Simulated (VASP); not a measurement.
**CsI in VASP: relaxing the cell with several functionals**

Aim: the equilibrium cell of CsI in the CsCl-type structure with PBEsol and LDA. The results are then set beside those of the unnamed code from the same starts.

Code: VASP 6.6.1. PAW datasets, plane waves, zero pressure. Calculated at 0 K for a non-magnetic cell.

### 1 The system as given

The cell comes from an earlier relaxation with PBE in another program.

Space group Pm-3m (No. 221), cubic; a = 4.666 Å in the conventional setting, 50.78 Å³ an atom. Cs has 8 I at 4.04 Å; I has 8 Cs at 4.04 Å.

As a file:

```xyz
2
Lattice="4.6655 0.0000 0.0000 0.0000 4.6655 0.0000 0.0000 0.0000 4.6655" Properties=species:S:1:pos:R:3 pbc="T T T"
Cs    0.0000    0.0000    0.0000
I     2.3328    2.3328    2.3328
```

### 2 Relaxation with PBEsol

Contents of INCAR:

```
ENCUT = 600.000000
SIGMA = 0.020000
EDIFF = 1.00e-07
EDIFFG = -5.00e-03
GGA = PS
PREC = Accurate
IBRION = 2
ISIF = 3
ISMEAR = -1
NBANDS = 15
NELM = 120
NSW = 40
LASPH = .TRUE.
LCHARG = .FALSE.
LWAVE = .FALSE.
LREAL = .FALSE.
```

Contents of KPOINTS:

```
KPOINTS created by Atomic Simulation Environment
0
Gamma
6 6 6
0 0 0
```

Contents of POSCAR:

```
Cs I
 1.0000000000000000
     4.6655041020277910    0.0000000000000000   -0.0000000000000000
     0.0000000000000000    4.6655041020277910    0.0000000000000000
    -0.0000000000000000    0.0000000000000000    4.6655041020277910
 Cs  I
   1   1
Cartesian
  0.0000000000000000 -0.0000000000000000 -0.0000000000000000
  2.3327520510138955  2.3327520510138955  2.3327520510138955
```

The run uses the recommended PBE PAW datasets (16 valence electrons a neutral cell).

Run with:

```sh
> mpirun -np 1 vasp_std
```

The first run moved the cell so far that it was started again from its end, on a fresh basis. The second run's POSCAR:

```
Cs I
 1.0000000000000000
     4.5123203335431219   -0.0000000000000000   -0.0000000000000000
    -0.0000000000000000    4.5123203335431219   -0.0000000000000000
    -0.0000000000000000    0.0000000000000000    4.5123203335431219
 Cs  I
   1   1
Cartesian
  0.0000000000000000  0.0000000000000000  0.0000000000000000
  2.2561601667715609  2.2561601667715609  2.2561601667715609
```

The files below are the second run's.

Standard output, without the iteration lines:

```text
POSCAR found type information on POSCAR CsI
 POSCAR found :  2 types and       2 ions
 -----------------------------------------------------------------------------
|                                                                             |
|                                                                             |
|     You enforced a specific xc type in the INCAR file but a different       |
|     I HOPE YOU KNOW WHAT YOU ARE DOING!                                     |
|                                                                             |
 -----------------------------------------------------------------------------

 LDA part: xc-table for (Slater+PW92), standard interpolation
 POSCAR, INCAR and KPOINTS ok, starting setup
 FFT: planning ... GRIDC
 FFT: planning ... GRID_SOFT
 FFT: planning ... GRID
 WAVECAR not read
 WARNING: random wavefunctions but no delay for mixing, default for NELMDL
 entering main loop
 curvature:   0.00 expect dE= 0.000E+00 dE for cont linesearch  0.000E+00
 search vector abs. value=  0.550E-06
 reached required accuracy - stopping structural energy minimisation
```

OSZICAR:

```text
N       E                     dE             d eps       ncg     rms          rms(c)
DAV:   1     0.919526045076E+02    0.91953E+02   -0.66530E+03   600   0.989E+02
DAV:   2     0.201819753131E+01   -0.89934E+02   -0.80292E+02   869   0.148E+02
DAV:   3    -0.580320916967E+01   -0.78214E+01   -0.77919E+01   810   0.481E+01
DAV:   4    -0.590414007736E+01   -0.10093E+00   -0.10092E+00   766   0.671E+00
DAV:   5    -0.590513617272E+01   -0.99610E-03   -0.99609E-03   832   0.638E-01    0.141E+00
DAV:   6    -0.579617398964E+01    0.10896E+00   -0.81706E-02   733   0.149E+00    0.938E-01
DAV:   7    -0.577259841913E+01    0.23576E-01   -0.79553E-02   726   0.141E+00    0.499E-01
DAV:   8    -0.577491767931E+01   -0.23193E-02   -0.10485E-02   649   0.541E-01    0.847E-02
DAV:   9    -0.577469296128E+01    0.22472E-03   -0.51705E-04   824   0.126E-01    0.438E-02
DAV:  10    -0.577473879365E+01   -0.45832E-04   -0.17726E-04   635   0.649E-02    0.345E-02
DAV:  11    -0.577473350929E+01    0.52844E-05   -0.25080E-05   747   0.225E-02    0.117E-02
DAV:  12    -0.577473386277E+01   -0.35347E-06   -0.29751E-06   698   0.108E-02    0.189E-03
DAV:  13    -0.577473392143E+01   -0.58660E-07   -0.26802E-07   759   0.272E-03
   1 F= -.57747339E+01 E0= -.57747339E+01  d E =-.577473E+01
```

From OUTCAR:

```text
k-points           NKPTS =     20   k-points in BZ     NKDIM =     20   number of bands    NBANDS=     15

   NELECT =      16.0000    total number of electrons

   dimension x,y,z NGX =    36 NGY =   36 NGZ =   36
   dimension x,y,z NGXF=    72 NGYF=   72 NGZF=   72

  energy-cutoff  :      600.00
  volume of cell :       91.88
      direct lattice vectors                 reciprocal lattice vectors
     4.512320334  0.000000000  0.000000000     0.221615472  0.000000000  0.000000000
     0.000000000  4.512320334  0.000000000     0.000000000  0.221615472  0.000000000
     0.000000000  0.000000000  4.512320334     0.000000000  0.000000000  0.221615472

 k-points in reciprocal lattice and weights: KPOINTS created by Atomic Simulation Env
   0.00000000  0.00000000  0.00000000       0.005
   0.16666667  0.00000000  0.00000000       0.028
   0.33333333  0.00000000  0.00000000       0.028
   0.50000000  0.00000000  0.00000000       0.014
   0.16666667  0.16666667  0.00000000       0.056
   0.33333333  0.16666667  0.00000000       0.111
   0.50000000  0.16666667  0.00000000       0.056
   0.33333333  0.33333333  0.00000000       0.056
[... 12 more k-points ...]

 E-fermi :   1.3779

 k-point     1 :       0.0000    0.0000    0.0000
  band No.  band energies     occupation
      1     -19.4028      2.00000
      2      -9.8361      2.00000
      3      -6.0808      2.00000
      4      -6.0808      2.00000
      5      -6.0808      2.00000
      6       0.8320      2.00000
      7       0.8320      2.00000
      8       0.8320      2.00000
      9       4.7354      0.00000
     10       4.9333      0.00000
     11       4.9333      0.00000
     12       8.7342      0.00000
     13       8.7342      0.00000
     14       8.7342      0.00000
     15      11.1857      0.00000

 k-point     2 :       0.1667    0.0000    0.0000
  band No.  band energies     occupation
      1     -19.3953      2.00000
      2      -9.8401      2.00000
      3      -6.1251      2.00000
      4      -6.0620      2.00000
      5      -6.0620      2.00000
      6       0.3108      2.00000
      7       0.7866      2.00000
      8       0.7866      2.00000
      9       5.1064      0.00000
     10       5.3126      0.00000
     11       5.6240      0.00000
     12       8.6432      0.00000
     13       8.6432      0.00000
     14       8.8660      0.00000
     15       9.9035      0.00000

 k-point     3 :       0.3333    0.0000    0.0000
  band No.  band energies     occupation
      1     -19.3805      2.00000
      2      -9.8510      2.00000
      3      -6.1978      2.00000
      4      -6.0239      2.00000
      5      -6.0239      2.00000
      6      -0.4596      2.00000
      7       0.6928      2.00000
      8       0.6928      2.00000
      9       5.5861      0.00000
     10       6.5245      0.00000
     11       7.0229      0.00000
     12       8.3798      0.00000
     13       8.6800      0.00000
     14       8.6800      0.00000
     15       9.1968      0.00000

 k-point     4 :       0.5000    0.0000    0.0000
  band No.  band energies     occupation
      1     -19.3730      2.00000
      2      -9.8581      2.00000
      3      -6.2262      2.00000
      4      -6.0044      2.00000
      5      -6.0044      2.00000
      6      -0.7761      2.00000
      7       0.6445      2.00000
      8       0.6445      2.00000
      9       6.0082      0.00000
     10       7.4081      0.00000
     11       7.5956      0.00000
     12       7.7201      0.00000
     13       8.8964      0.00000
     14       8.8964      0.00000
     15       9.4231      0.00000

[... the tables of k-points 5 to 20 left out ...]

  Total        0.0027554      0.0027554      0.0027554     -0.0000000      0.0000000      0.0000000
  in kB        0.0480504      0.0480504      0.0480504     -0.0000000      0.0000000      0.0000000
  external PRESSURE =       0.0480504 kB  Pullay stress =       0.0000000 kB

 POSITION                                       TOTAL-FORCE (eV/Angst)
 -----------------------------------------------------------------------------------
      0.00000      0.00000      0.00000         0.000000      0.000000      0.000000
      2.25616      2.25616      2.25616         0.000000      0.000000      0.000000
 -----------------------------------------------------------------------------------
    total drift:                               -0.000000      0.000000      0.000000

  FREE ENERGIE OF THE ION-ELECTRON SYSTEM (eV)
  ---------------------------------------------------
  free  energy   TOTEN  =        -5.7747339214 eV

  energy  without entropy=       -5.7747339214  energy(sigma->0) =       -5.77473392
```

CONTCAR

```
Cs I
   1.00000000000000
     4.5123203335431219    0.0000000000000000    0.0000000000000000
     0.0000000000000000    4.5123203335431219    0.0000000000000000
     0.0000000000000000    0.0000000000000000    4.5123203335431219
  Cs              I
     1     1
Direct
     0.0000000000000000    0.0000000000000000    0.0000000000000000
     0.5000000000000000    0.5000000000000000    0.5000000000000000

  0.00000000E+00  0.00000000E+00  0.00000000E+00
  0.00000000E+00  0.00000000E+00  0.00000000E+00
```

Hardware: 1 MPI rank of Intel Xeon Platinum 8488C, shared host.

```
                       before   after   change
                a (Å)   4.666   4.512  -3.28 %
     volume (Å³/atom)  50.777  45.938  -9.53 %
shortest distance (Å)   4.040   3.908  -3.28 %
          space group   Pm-3m   Pm-3m     same
```

### 3 Relaxing with LDA

Edit INCAR of step 2 so:

```diff
@@ -4,3 +4,3 @@
 EDIFFG = -5.00e-03
-GGA = PS
+GGA = CA
 PREC = Accurate
```

KPOINTS is that of step 2.

POSCAR is that of step 2.

The run uses the recommended LDA PAW datasets (16 valence electrons a neutral cell).

Run with:

```sh
> mpirun -np 1 vasp_std
```

The first run moved the cell so far that it was started again from its end, on a fresh basis. The second run's POSCAR:

```
Cs I
 1.0000000000000000
     4.4098395206988021    0.0000000000000000   -0.0000000000000000
     0.0000000000000000    4.4098395206988021    0.0000000000000000
    -0.0000000000000000    0.0000000000000000    4.4098395206988021
 Cs  I
   1   1
Cartesian
  0.0000000000000000  0.0000000000000000  0.0000000000000000
  2.2049197603494011  2.2049197603494011  2.2049197603494011
```

The files below are the second run's.

Printed to the terminal (iteration lines stand in OSZICAR):

```text
POSCAR found type information on POSCAR CsI
 POSCAR found :  2 types and       2 ions
 LDA part: xc-table for (Slater(with rela. corr.)+CA(PZ))
 , standard interpolation
 POSCAR, INCAR and KPOINTS ok, starting setup
 FFT: planning ... GRIDC
 FFT: planning ... GRID_SOFT
 FFT: planning ... GRID
 WAVECAR not read
 WARNING: random wavefunctions but no delay for mixing, default for NELMDL
 entering main loop
 curvature:   0.00 expect dE= 0.000E+00 dE for cont linesearch  0.000E+00
 search vector abs. value=  0.271E-05
 reached required accuracy - stopping structural energy minimisation
```

OSZICAR:

```text
N       E                     dE             d eps       ncg     rms          rms(c)
DAV:   1     0.835064681571E+02    0.83506E+02   -0.67921E+03   600   0.997E+02
DAV:   2     0.573093047399E+00   -0.82933E+02   -0.77878E+02   837   0.146E+02
DAV:   3    -0.623298019357E+01   -0.68061E+01   -0.67858E+01   796   0.460E+01
DAV:   4    -0.631826497830E+01   -0.85285E-01   -0.85279E-01   782   0.622E+00
DAV:   5    -0.631903165305E+01   -0.76667E-03   -0.76667E-03   845   0.542E-01    0.170E+00
DAV:   6    -0.621377691977E+01    0.10525E+00   -0.75352E-02   754   0.149E+00    0.117E+00
DAV:   7    -0.618789350210E+01    0.25883E-01   -0.65210E-02   733   0.132E+00    0.476E-01
DAV:   8    -0.618745062251E+01    0.44288E-03   -0.80095E-03   670   0.455E-01    0.928E-02
DAV:   9    -0.618731535027E+01    0.13527E-03   -0.25334E-04   824   0.115E-01    0.491E-02
DAV:  10    -0.618733310301E+01   -0.17753E-04   -0.12620E-04   677   0.480E-02    0.226E-02
DAV:  11    -0.618732557820E+01    0.75248E-05   -0.49759E-05   726   0.362E-02    0.516E-03
DAV:  12    -0.618732403644E+01    0.15418E-05   -0.39551E-06   733   0.123E-02    0.138E-03
DAV:  13    -0.618732404593E+01   -0.94896E-08   -0.44205E-07   718   0.319E-03
   1 F= -.61873240E+01 E0= -.61873240E+01  d E =-.618732E+01
```

OUTCAR, selected sections:

```text
k-points           NKPTS =     20   k-points in BZ     NKDIM =     20   number of bands    NBANDS=     15

   NELECT =      16.0000    total number of electrons

   dimension x,y,z NGX =    36 NGY =   36 NGZ =   36
   dimension x,y,z NGXF=    72 NGYF=   72 NGZF=   72

  energy-cutoff  :      600.00
  volume of cell :       85.76
      direct lattice vectors                 reciprocal lattice vectors
     4.409839521  0.000000000  0.000000000     0.226765622  0.000000000  0.000000000
     0.000000000  4.409839521  0.000000000     0.000000000  0.226765622  0.000000000
     0.000000000  0.000000000  4.409839521     0.000000000  0.000000000  0.226765622

 k-points in reciprocal lattice and weights: KPOINTS created by Atomic Simulation Env
   0.00000000  0.00000000  0.00000000       0.005
   0.16666667  0.00000000  0.00000000       0.028
   0.33333333  0.00000000  0.00000000       0.028
   0.50000000  0.00000000  0.00000000       0.014
   0.16666667  0.16666667  0.00000000       0.056
   0.33333333  0.16666667  0.00000000       0.111
   0.50000000  0.16666667  0.00000000       0.056
   0.33333333  0.33333333  0.00000000       0.056
[... 12 more k-points ...]

 E-fermi :   1.8239

 k-point     1 :       0.0000    0.0000    0.0000
  band No.  band energies     occupation
      1     -18.8981      2.00000
      2      -9.5544      2.00000
      3      -5.5804      2.00000
      4      -5.5804      2.00000
      5      -5.5804      2.00000
      6       1.2754      2.00000
      7       1.2754      2.00000
      8       1.2754      2.00000
      9       5.1203      0.00000
     10       5.1203      0.00000
     11       5.2612      0.00000
     12       9.2367      0.00000
     13       9.2367      0.00000
     14       9.2367      0.00000
     15      11.7764      0.00000

 k-point     2 :       0.1667    0.0000    0.0000
  band No.  band energies     occupation
      1     -18.8878      2.00000
      2      -9.5643      2.00000
      3      -5.6309      2.00000
      4      -5.5554      2.00000
      5      -5.5554      2.00000
      6       0.6735      2.00000
      7       1.2128      2.00000
      8       1.2128      2.00000
      9       5.3016      0.00000
     10       5.7169      0.00000
     11       6.0683      0.00000
     12       9.1392      0.00000
     13       9.1392      0.00000
     14       9.3767      0.00000
     15      10.3646      0.00000

 k-point     3 :       0.3333    0.0000    0.0000
  band No.  band energies     occupation
      1     -18.8668      2.00000
      2      -9.5888      2.00000
      3      -5.7071      2.00000
      4      -5.5041      2.00000
      5      -5.5041      2.00000
      6      -0.1996      2.00000
      7       1.0837      2.00000
      8       1.0837      2.00000
      9       5.8037      0.00000
     10       7.0885      0.00000
     11       7.5506      0.00000
     12       8.7494      0.00000
     13       9.1989      0.00000
     14       9.1989      0.00000
     15       9.7302      0.00000

 k-point     4 :       0.5000    0.0000    0.0000
  band No.  band energies     occupation
      1     -18.8563      2.00000
      2      -9.6035      2.00000
      3      -5.7329      2.00000
      4      -5.4778      2.00000
      5      -5.4778      2.00000
      6      -0.5576      2.00000
      7       1.0173      2.00000
      8       1.0173      2.00000
      9       6.2444      0.00000
     10       7.9254      0.00000
     11       8.0647      0.00000
     12       8.3346      0.00000
     13       9.4667      0.00000
     14       9.4667      0.00000
     15       9.9746      0.00000

[... the tables of k-points 5 to 20 left out ...]

  Total       -0.0061174     -0.0061174     -0.0061174      0.0000000      0.0000000      0.0000000
  in kB       -0.1142894     -0.1142894     -0.1142894      0.0000000      0.0000000      0.0000000
  external PRESSURE =      -0.1142894 kB  Pullay stress =       0.0000000 kB

 POSITION                                       TOTAL-FORCE (eV/Angst)
 -----------------------------------------------------------------------------------
      0.00000      0.00000      0.00000         0.000000      0.000000      0.000000
      2.20492      2.20492      2.20492         0.000000      0.000000      0.000000
 -----------------------------------------------------------------------------------
    total drift:                               -0.000000      0.000000      0.000000

  FREE ENERGIE OF THE ION-ELECTRON SYSTEM (eV)
  ---------------------------------------------------
  free  energy   TOTEN  =        -6.1873240459 eV

  energy  without entropy=       -6.1873240459  energy(sigma->0) =       -6.18732405
```

CONTCAR

```
Cs I
   1.00000000000000
     4.4098395206988021    0.0000000000000000    0.0000000000000000
     0.0000000000000000    4.4098395206988021    0.0000000000000000
     0.0000000000000000    0.0000000000000000    4.4098395206988021
  Cs              I
     1     1
Direct
     0.0000000000000000    0.0000000000000000    0.0000000000000000
     0.5000000000000000    0.5000000000000000    0.5000000000000000

  0.00000000E+00  0.00000000E+00  0.00000000E+00
  0.00000000E+00  0.00000000E+00  0.00000000E+00
```

Hardware: 1 MPI rank of Intel Xeon Platinum 8488C, shared host.

|  | before | after | change |
| --- | --- | --- | --- |
| a (Å) | 4.666 | 4.410 | -5.48 % |
| volume (Å³/atom) | 50.777 | 42.878 | -15.56 % |
| shortest distance (Å) | 4.040 | 3.819 | -5.48 % |
| space group | Pm-3m | Pm-3m | same |

### 4 What came out

```
 level  a (Å)  volume (Å³/atom)  space group  unnamed: volume (Å³/atom)
PBEsol  4.512            45.938        Pm-3m                    45.941
   LDA  4.410            42.878        Pm-3m                    42.656
```

What this shows: The PBEsol run changed the volume by -9.5 % from its own start of 50.78 Å³/atom. The volume spreads over 7.1 %, from LDA to PBEsol. The two programs differ by at most 0.52 % in volume, much less than the spread of the functionals. Each program uses its own PAW datasets and cutoff. VASP's cell holds 16 valence electrons and the unnamed code's 26. LDA means the Perdew–Zunger form in VASP and the Perdew–Wang form in the unnamed code.

Wall-clock times with 2 atoms in the input: LDA relaxation, 19 s; PBEsol relaxation, 21 s. They ran on one MPI rank of Intel Xeon Platinum 8488C. Each time covers all that its run computed. The machines were shared with other jobs.
